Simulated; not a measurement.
Ga₂SbN as one 8-atom ordering on the zincblende lattice: a single-point calculation in a plane-wave code (r2SCAN). The cell was relaxed beforehand with r2SCAN.

```yaml
crystal:
  lattice:
    - [3.7922961153, 0.0, 0.0]
    - [0.0, 3.7922961153, 0.0]
    - [0.0, 0.0, 10.4116195113]
  atoms:
    - { symbol: "N", position: [0.5, 0.0, 0.0789036588] }
    - { symbol: Ga, position: [0.5, 0.5, 0.0] }
    - { symbol: "N", position: [0.0, 0.5, 0.9210963412] }
    - { symbol: Ga, position: [0.0, 0.0, 0.8308844986] }
    - { symbol: Sb, position: [0.5, 0.0, 0.6624355983] }
    - { symbol: Ga, position: [0.5, 0.5, 0.5] }
    - { symbol: Sb, position: [0.0, 0.5, 0.3375644017] }
    - { symbol: Ga, position: [0.0, 0.0, 0.1691155014] }
kpoints:
  mp_grid: { grid: [6, 6, 4] }
  band_path:
    path:
      - [0.0, 0.0, 0.0]
      - [0.0, 0.5, 0.0]
      - [0.5, 0.5, 0.0]
      - [0.0, 0.0, 0.5]
      - [0.0, 0.5, 0.5]
      - [0.5, 0.5, 0.5]
      - [0.0, 0.1666666667, -0.5]
      - [0.0, 0.5, 0.15]
    npoints: 1
hamiltonian:
  xc: r2scan
scf:
  occupations: { method: fermi_dirac, width: 0.02 }
  n_extra_bands: 6
output:
  forces: true
  stress: true
  eigenvalues: true
```

Some lines of the output have been replaced by numbered gaps.
```
Functional definition: r2SCAN
Crystal: 8 atoms, lattice volume = 149.735 Å³
Basis set: ecut = 500 eV, 3789 PW (Γ)
Bands: 52, of which v1, the nominal top of the filled ones, is band 46 counted from 1 (45 counted from 0)
[1]
SCF 1 converged in 9 iterations: F = -28928.505421 eV  dr2 = 6.26e-8
SCF converged after 9 iterations
Free energy (F): -28928.505421 eV
Internal energy: -28928.498639 eV  (E = F + TS)
E sigma→0 (E₀):  -28928.502030 eV
Entropy (-TS):   -0.006782 eV (-0.848 meV/atom)
[2]
--- Per-component energies (eV) ---
  E_band       = -543.893338
  E_kinetic    = 1131.438697
  E_local      = -11545.018734
  E_nonlocal   = 2533.006171
  E_hartree    = 5339.667859
  E_xc         = -620.680871
  E_vxc        = -608.655951
  E_paw        = -17486.302655
  E_vpaw       = -2769.757120
  E_vtau       = 35.743554
  E_ewald      = -8278.949645
  E_core_change = -1.659335
  E_smearing   = -0.006782
--- Forces (eV/Å), atoms counted from 1 ---
[3]
--- Stress (GPa, compression-positive) ---
[4]
--- Band table (eV; the first three rows and the last of 30) ---
[5]
```

The rows of the band table are 0: (0, 0, 0) = Γ, 1: (0, 0, 1/4), 2: (0, 0, -1/2) = Z, 29: (-1/2, -1/2, -1/2) = A.

Q: Fill in the blanks. They hold the Fermi energy and the band table, the stress, the forces, the symmetry found.

A:
```
[1]
Symmetry: 8 space group operations
Space group: P-4m2 (ITA 115)
[2]
Fermi energy:    9.987629 eV
[3]
  atom   1  N       0.00000      0.00000      0.00873
  atom   2  Ga      0.00000      0.00000      0.00000
  atom   3  N       0.00000      0.00000    -0.00873
  atom   4  Ga      0.00000      0.00000      0.01554
  atom   5  Sb      0.00000      0.00000    -0.00501
  atom   6  Ga      0.00000      0.00000      0.00000
  atom   7  Sb      0.00000      0.00000      0.00501
  atom   8  Ga      0.00000      0.00000    -0.01554
[4]
        0.014850       0.000000       0.000000
        0.000000       0.014850       0.000000
        0.000000       0.000000       0.078609
  P = ⅓ Tr σ = 0.0361 GPa (0.361 kbar)
[5]
  k-point 0: bands = […, 6.3346, 8.1969, 8.5024, 8.5024, 8.9337, 9.9308, 9.9308, 10.5680, 11.6259, 12.4882, …]
  k-point 1: bands = […, 6.3238, 7.3442, 8.5298, 8.5298, 9.8078, 9.9174, 9.9174, 10.5791, 11.5162, 12.2468, …]
  k-point 2: bands = […, 6.3130, 6.6104, 8.5577, 8.5577, 9.9034, 9.9034, 10.4687, 10.8491, 11.0415, 11.9873, …]
  k-point 29: bands = […, 5.5071, 5.5912, 5.8210, 6.1868, 6.3603, 6.3603, 11.3139, 11.4124, 11.7166, 11.7166, …]
```
The trailing digits, and the zero of the energies, depend on the potentials and thresholds.

Run as `dft run input.yaml --threads 2 --pin off --max-ram 20275MiB --backend cpu --events-out ev --progress --plain --runs-dir out`.

Q: It ran on 2 threads of AMD EPYC 7R13 Processor (Zen 3) (shared host), load about 4.1 per core. About how long did it take, and how much host memory at the peak?

A: About 23 s, with a peak of 0.95 GiB.

Values at 0 K without nuclear motion; spin polarisation is off, and the phase may be a hypothetical one.

No spin-orbit coupling is included; it can move band edges with weight on the heavy atoms by tenths of an eV.

Where bands overlap, v1 and c1 are numbered by the electron count and aren't everywhere filled or empty.

Where bands overlap the cell is a metal at that level, and these k meshes limit energies, forces and stress. Overlaps of a few tenths of an eV in semilocal functionals can be an artefact that a hybrid or GW lifts.
